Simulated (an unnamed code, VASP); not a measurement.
## SnS2: VASP beside the unnamed code

Contents of INCAR:

```
ALGO = Fast
EDIFF = 1E-6
ENCUT = 520
GGA = PE
ISIF = 2
ISMEAR = -1
LASPH = T
LCHARG = F
LREAL = F
LWAVE = F
NBANDS = 20
NELM = 100
PREC = Accurate
SIGMA = 0.02
```

KPOINTS

```
k-points
0
Gamma
  8 8 8
```

File POSCAR:

```
SnS2
1.0
    1.8543228096      1.0705937733      6.3012793273
   -1.8543228096      1.0705937733      6.3012793273
    0.0000000000     -2.1411875466      6.3012793273
Sn S
1 2
Direct
    0.0000022510      0.0000022510      0.0000022510
    0.4177580772      0.4177580772      0.4177580772
    0.2489063385      0.2489063385      0.2489063385
```

Input for the unnamed code:

```yaml
crystal:
  lattice:
    - [1.8543228096, 1.0705937733, 6.3012793273]
    - [-1.8543228096, 1.0705937733, 6.3012793273]
    - [0.0, -2.1411875466, 6.3012793273]
  atoms:
    - { symbol: Sn, position: [2.251e-06, 2.251e-06, 2.251e-06] }
    - { symbol: S, position: [0.4177580772, 0.4177580772, 0.4177580772] }
    - { symbol: S, position: [0.2489063385, 0.2489063385, 0.2489063385] }
kpoints:
  mp_grid: { grid: [8, 8, 8] }
  band_path:
    path:
      - [0.0, 0.0, 0.0]
      - [-0.5, -0.5, -0.5]
      - [-0.5, -0.185910904, -0.814089096]
      - [-0.185910904, 0.185910904, -0.5]
      - [0.0, 0.0, -0.5]
      - [0.0, 0.342955452, -0.342955452]
      - [-0.342955452, 0.0, -0.657044548]
      - [-0.5, 0.0, -0.5]
      - [0.0, 0.171477726, -0.171477726]
    npoints: 1
hamiltonian:
  xc: pbe
scf:
  occupations: { method: fermi_dirac, width: 0.02 }
  n_extra_bands: 4
output:
  forces: true
  stress: true
  eigenvalues: true
```

Change from the starting cell: hydrostatic strain +3.6%.

Alike in both runs: task single point; functional PBE; k mesh 8 × 8 × 8; occupations fermi-dirac, width 0.02 eV; no spin polarisation.

|  | VASP | unnamed code |
| --- | --- | --- |
| version | VASP 6.6.1 | unnamed code |
| potentials or method | VASP PAW PBE potentials, release 64 (Sn_d, S) | plane waves, PAW |
| plane-wave cutoff (eV) | 520 | 420 |
| valence electrons in the cell | 26 | 26 |

|  | VASP | unnamed code | unnamed code less VASP |
| --- | --- | --- | --- |
| pressure (GPa) | -1.9 | -1.8 | +0.09 |
| largest component of the traceless stress (GPa) | 3.10 | 3.10 | +0.003 |
| rms of the force components (eV/Å) | 0.078 | 0.082 | +0.0039 |

Atom by atom the forces differ by 0.004 eV/Å (rms over components).

Caveats: spin-orbit coupling is left out, which moves the levels of the heavy elements. A k mesh can miss the band edges.

Time and hardware:

- unnamed code: 3.8 s of wall time on 4 threads (processor not recorded), started by `dft run input.yaml --threads 4 --pin off --max-ram 3686MiB --backend cpu --events-out ev --progress --plain --runs-dir out`.

Each time is that of a single run on a host shared with other jobs, which can slow it. A time includes anything else that the run computed. The unnamed code was a development build.
